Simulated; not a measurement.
## ZrTiO₄ (Cc) at 3 levels of theory

One geometry, relaxed with PBE; plane waves with PAW potentials, scalar-relativistic. No spin polarisation. +U rows take U_eff Ti 4.00 eV on the d shells. Gaps are the least over mesh and band path; pressure is positive in compression.

```
Zr Ti O
1.0
     5.47071   -1.97381    0.00000
     5.47071    1.97381    0.00000
    -2.90935    0.00000    7.35361
Zr Ti O
2 2 8
Direct
  0.25303 0.24744 0.38008
  0.24744 0.25303 0.88008
  0.02843 0.97175 0.98459
  0.97175 0.02843 0.48459
  0.19865 0.19003 0.10145
  0.19003 0.19865 0.60145
  0.47115 0.45647 0.48090
  0.45647 0.47115 0.98090
  0.03371 0.03788 0.27319
  0.03788 0.03371 0.77319
  0.80840 0.80253 0.40473
  0.80253 0.80840 0.90473
```

```csv
level,cutoff (eV),k mesh,gap (eV),pressure (GPa)
PBE,420,6×6×4,2.71,0.0
r2SCAN,500,6×6×4,3.08,-3.6
PBE+U,420,6×6×4,3.07,1.3
```

The structure comes from a generated guess; another structure or a mixture of phases may lie lower.

Run times: 4 of the runs behind this (inputs of 12 atoms) needed 17 to 59 s of wall time each, on 4 threads of Intel Xeon 6975P-C (Granite Rapids). Among them: PBE cell relaxation, 17 s; r2SCAN single point, 59 s. Each time covers all that its run computed. The hosts were shared, and the program was a development build.
